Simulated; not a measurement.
Space group Pmn2_1 (No. 31). a = 6.788 Å, b = 5.871 Å, c = 5.349 Å, α = 90.00°, β = 90.00°, γ = 90.00°
| atom | site | symmetry | x | y | z |
| --- | --- | --- | --- | --- | --- |
| Li | 4b | 1 | 0.2924 | 0.6325 | 0.8465 |
| Li | 2a | m.. | 0.0000 | 0.2544 | 0.8500 |
| Li | 2a | m.. | 0.0000 | 0.8589 | 0.4815 |
| Br | 2a | m.. | 0.0000 | 0.8488 | 0.9959 |
| F | 4b | 1 | 0.2507 | 0.6526 | 0.4979 |
| F | 2a | m.. | 0.0000 | 0.2109 | 0.4989 |

Equation of state of this Li$_{4}$BrF$_{3}$ structure (not necessarily the ground state), with shape and atoms relaxed at each volume where symmetry leaves them free. These are results of an electronic-structure code, DFT PBE, scalar-relativistic, plane waves, PAW, not measurements.

Settings: cutoff 420 eV, Γ-centred mesh 4×4×4 on the computed 16-atom cell, Gaussian smearing of 0.02 eV; no spin polarisation.

```
V (Å³/atom)  E − E(largest V) (meV/atom)  P (GPa)  gap on mesh (eV)
     11.725                        30.48     6.23              6.29
     12.125                        17.48     4.27              6.15
     12.524                         8.97     2.60              6.02
     12.924                         4.31     1.19              5.90
     13.324                         2.90    -0.02              5.78
     13.724                         4.22    -1.03              5.68
     14.123                         7.82    -1.86              5.58
     14.656                         0.00    -0.16              5.44
```

Q: Does one Birch–Murnaghan curve describe these points?

A: Not well: the fit leaves 1.64 meV/atom rms, which suggests a change of structure or state along the series.

The slope of the tabulated pressures gives B = 39 GPa at V0, so the fit is only rough here.

The cell was found from a proposed guess, not taken from experiment.

Timing: of two of the runs behind this (PBE cell relaxation; inputs of 16 atoms), the shorter took 18 s of wall time and the longer 70 s, on one thread of Intel Xeon 6975P-C (Granite Rapids). Launch command: `dft run input.yaml --threads 1 --pin off --max-ram 2560MiB --backend cpu --events-out ev --progress --plain --runs-dir out`. The hosts were shared, and the program was a development build.
